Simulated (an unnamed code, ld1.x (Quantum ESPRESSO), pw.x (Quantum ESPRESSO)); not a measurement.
aluminium (Al): does the PAW potential hold in the solid?

* Element: Al (Z = 13)
* Generator: ld1.x (Quantum ESPRESSO) 7.5
* Type: PAW
* Functional: PBE
* Relativity: scalar-relativistic
* Frozen core: [Ne]
* Valence charge: 3
* Reference configuration: 3s2 3p1
* Partial waves: 3s (bound): rcut 1.50, rcutus 1.75 bohr; 3s channel at -0.2 Ry: rcut 1.50, rcutus 1.75 bohr; 3p (bound): rcut 2.40, rcutus 3.05 bohr; 3p channel at 0.85 Ry: rcut 2.40, rcutus 3.05 bohr; 3d channel at 0.3 Ry: rcut 2.75, rcutus 3.45 bohr; 3d channel at 2.65 Ry: rcut 2.75, rcutus 3.45 bohr
* Local potential: all-electron potential smoothed inside 3.05 bohr (lloc = -1)
* Core correction: none
* Augmentation charge: PSQ, inside the norm-conserving radii

Crystal test: fcc Al in pw.x 7.5, no spin, 14³ k-points, Fermi–Dirac smearing 0.01 Ry, cutoffs 40/320 Ry. The reference is all-electron LAPW (unnamed code) with the same functional, mesh and smearing; V0 and B0 come from Birch–Murnaghan fits to the pressures at five volumes. Errors are pseudo minus all-electron; Δ is the rms difference of the E(V) curves that follow from these fits, minima aligned, over ±6 % about the mean V0. Mesh and smearing are coarse, so the numbers serve the comparison and aren't converged zero-temperature values; the lattice is a test structure that the element need not adopt.

All-electron: a0 = 4.040 Å (V0 = 16.49 Å³/atom), B0 = 76.6 GPa.

**Question.** How far does the potential miss the all-electron equation of state?

**Answer.** mean pressure error (GPa): +7.53. The pressure does not cross zero within the volumes sampled, so no fit is given. The largest radius (3.45 bohr) exceeds half the bond length (2.70 bohr), so the spheres overlap, which is one possible source of error among others. This is a poor potential for the solid. The atomic tests give no hint of an error of this size, and its cause was not traced.

| V (Å³/atom) | P all-electron (GPa) | P pseudo (GPa) |
| --- | --- | --- |
| 15.701 | 4.22 | 12.47 |
| 16.114 | 1.87 | 9.75 |
| 16.527 | -0.17 | 7.35 |
| 16.940 | -1.94 | 5.23 |
| 17.353 | -3.46 | 3.37 |

**Question.** At the middle volume, how do free energy and pressure move when the wave cutoff is lowered (ecutrho held at 320 Ry)?

**Answer.**

| cutoff (Ry) | shift of F (meV/atom) | shift of P (GPa) |
| --- | --- | --- |
| 18 | +7.0 | +0.14 |
| 24 | +2.1 | -0.03 |
| 32 | +0.7 | -0.00 |

Input at the middle volume:

```
&control
  calculation='scf', prefix='x', pseudo_dir='./', outdir='./tmp', tstress=.true., disk_io='none'
/
&system
  ibrav=0, nat=1, ntyp=1, ecutwfc=40, ecutrho=320, nbnd=8,
  occupations='smearing', smearing='fd', degauss=0.01
/
&electrons
  conv_thr=1e-09, mixing_beta=0.4, electron_maxstep=70
/
ATOMIC_SPECIES
Al 1.0 Al.UPF
CELL_PARAMETERS angstrom
  0.00000000 2.02172157 2.02172157
  2.02172157 0.00000000 2.02172157
  2.02172157 2.02172157 0.00000000
ATOMIC_POSITIONS crystal
Al 0.0000 0.0000 0.0000
K_POINTS automatic
14 14 14 0 0 0
```

```bash
pw.x < Al.scf.in > Al.scf.out
```

Lines of the output:

```
Message from routine setup:
     using ibrav=0 with symmetry is DISCOURAGED, use correct ibrav instead
     lattice parameter (alat)  =       5.4030  a.u.
     unit-cell volume          =     111.5297 (a.u.)^3
     number of electrons       =         3.00
     number of Kohn-Sham states=            8
     kinetic-energy cutoff     =      40.0000  Ry
     charge density cutoff     =     320.0000  Ry
     scf convergence threshold =      1.0E-09
     Exchange-correlation= SLA  PW   PBX  PBC
     number of k points=   104  Fermi-Dirac smearing, width (Ry)=  0.0100
     iteration #  1     ecut=    40.00 Ry     beta= 0.40
     total energy              =     -39.46989564 Ry
     estimated scf accuracy    <       0.00434379 Ry
     iteration #  2     ecut=    40.00 Ry     beta= 0.40
     total energy              =     -39.47069573 Ry
     estimated scf accuracy    <       0.00155739 Ry
     iteration #  3     ecut=    40.00 Ry     beta= 0.40
     total energy              =     -39.47072329 Ry
     estimated scf accuracy    <       0.00000113 Ry
     iteration #  4     ecut=    40.00 Ry     beta= 0.40
     total energy              =     -39.47072494 Ry
     estimated scf accuracy    <       0.00000014 Ry
     iteration #  5     ecut=    40.00 Ry     beta= 0.40
     total energy              =     -39.47072497 Ry
     estimated scf accuracy    <          4.1E-09 Ry
     iteration #  6     ecut=    40.00 Ry     beta= 0.40
     total energy              =     -39.47072497 Ry
     estimated scf accuracy    <          1.5E-09 Ry
     iteration #  7     ecut=    40.00 Ry     beta= 0.40
     the Fermi energy is     8.0399 ev
!    total energy              =     -39.47072497 Ry
     estimated scf accuracy    <          1.1E-11 Ry
     smearing contrib. (-TS)   =      -0.00215228 Ry
     The total energy is F=E-TS. E is the sum of the following terms:
     one-electron contribution =       3.19546024 Ry
     hartree contribution      =       0.00602889 Ry
     xc contribution           =      -1.60591857 Ry
     ewald contribution        =      -5.40030859 Ry
     one-center paw contrib.   =     -35.66383467 Ry
     convergence has been achieved in   7 iterations
          total   stress  (Ry/bohr**3)                   (kbar)     P=       73.47
     Message from routine punch:
     Nothing written, as per user request (disk_io='none')
```

The run at the middle volume (104 k-points, 7 iterations) took about 8.5 s on one core of a shared host (Neoverse-V1, 32 threads, 247 GiB, load 22).
